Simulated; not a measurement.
# Which arrangement of a defect in monoclinic HfO2 is lowest?

Calculated with an electronic-structure code (density functional theory, PAW, plane waves); no spin–orbit coupling unless a column names it. Supercell Hf32O63, charge +1, a = 10.192 Å, b = 10.353 Å, c = 10.541 Å, α = 90.00°, β = 99.61°, γ = 90.00°, the single k point (¼, ¼, ¼) without its symmetry partners. All starts hold the same atoms, so total energies compare directly. Each was relaxed with PBEsol in a fixed cell; other functionals are single points on PBEsol atoms.

Starts (places in fractions of the cell):
- start 1: an O vacancy at (0.464, 0.419, 0.580)
- start 2: an O vacancy at (0.276, 0.629, 0.510)

**Question.** Which start is likely to end lowest, and by about how much?

**Answer.** PBEsol: start 1, by 0.37 eV over the next; HSE06: start 1, by 0.40 eV over the next.

| start | PBEsol energy above the lowest (eV) | HSE06 energy above the lowest (eV) | moment (μB; PBEsol, HSE06) | nearest atoms at the end (Å) |
| --- | --- | --- | --- | --- |
| start 1 | 0.00 | 0.00 | 1.0; 1.0 | Hf 2.14, Hf 2.14, Hf 2.21, O 2.37 |
| start 2 | 0.37 | 0.40 | 1.0; 1.0 | Hf 2.22, Hf 2.23, Hf 2.31, Hf 2.32 |

The functionals agree on the lowest. By HSE06 the Boltzmann weight of the second against the lowest is about 0.009 at 1000 K, before site counts and vibrations.

Nearest atoms count from the first placed atom, else from the first vacant site. Each end is a point of small forces, not tested as a minimum, and a lower structure may exist that no start reached.

Cost: 5 timed runs behind this (inputs of 95 atoms) took 18 s to 3 min of wall time each (median 39 s), on one NVIDIA GB300 or H100 GPU, with 8 to 11 threads of AMD EPYC 7R13 or Arm Neoverse V2. For example: PBEsol relaxation (2 runs), 18 to 39 s each; HSE06 single point (2 runs), 2.6 to 3 min each. Each time covers all that its run computed. The hosts were shared, so the times are rough. The program was a development build.
